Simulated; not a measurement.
## TaCo₃ with and without relativity

```yaml
crystal:
  lattice:
    - [3.63568, 0.00000, 0.00000]
    - [0.00000, 3.63568, 0.00000]
    - [0.00000, 0.00000, 3.63568]
  atoms:
    - { symbol: Ta, position: [0.00000, 0.00000, 0.00000] }
    - { symbol: Co, position: [0.00000, 0.50000, 0.50000] }
    - { symbol: Co, position: [0.50000, 0.00000, 0.50000] }
    - { symbol: Co, position: [0.50000, 0.50000, 0.00000] }
```

The cell comes from a relaxation on PAW files under the same functional, begun from a database entry that needn't be the ground state.

All-electron LAPW under PBE, with a Γ-centred 10×10×10 k mesh, Fermi–Dirac smearing of 0.05 eV, spin-polarised from start moments Co2 2, Co3 2, Co4 2 μB. The basis error target is 0.5 meV/atom. The same cell is solved at each level of relativity (Schrödinger's equation, the scalar-relativistic one), and each level may then relax the cell.

The elements are taken as Co hcp, Ta bcc, each relaxed on PAW files under the same functional and computed by the same method as the compound; zero-point and thermal terms are left out. Formation energies keep the scalar-relativistic cells of compound and elements, so at the other levels neither side is at rest.

The start moments died away, and the runs ended non-magnetic.

Spin–orbit coupling wasn't run.

```json
{"level": "scalar-relativistic", "P at the cell (GPa)": "0.04", "gap (eV)": "0.00", "ΔE(formation) at the fixed cells (eV/atom)": "-0.237", "relaxed V (Å³/atom)": "12.01"}
{"level": "non-relativistic", "P at the cell (GPa)": "?", "gap (eV)": "0.00", "ΔE(formation) at the fixed cells (eV/atom)": "-0.126", "relaxed V (Å³/atom)": "?"}
```

Problem. Give the missing entry: row "non-relativistic", column "P at the cell (GPa)".

Solution. 7.63.

Problem. Fill in "relaxed V (Å³/atom)" for the row "non-relativistic".

Solution. 12.40.

Problem. Does scalar relativity shrink or swell this crystal?

Solution. It shrinks it by 3.1 % in volume against the non-relativistic cell.

Problem. How do the Löwdin populations move when relativity is switched off?

Solution. Ta 6s 1.03 → 0.93, Ta 5d 4.17 → 4.34 electrons an atom. The projections hold only the shells that the free atoms fill, so charge of other character is partly counted to these shells and partly left out.

Time and hardware: 4 timed runs behind this (inputs of 4 atoms) took 3.3 to 6.2 min of wall time each, on 2 threads of Arm Neoverse V1. Launch command: `dft run input.yaml --threads 2 --pin off --max-ram 6144MiB --backend cpu --events-out ev --progress --plain --runs-dir out`. The hosts were shared, and the program was a development build.
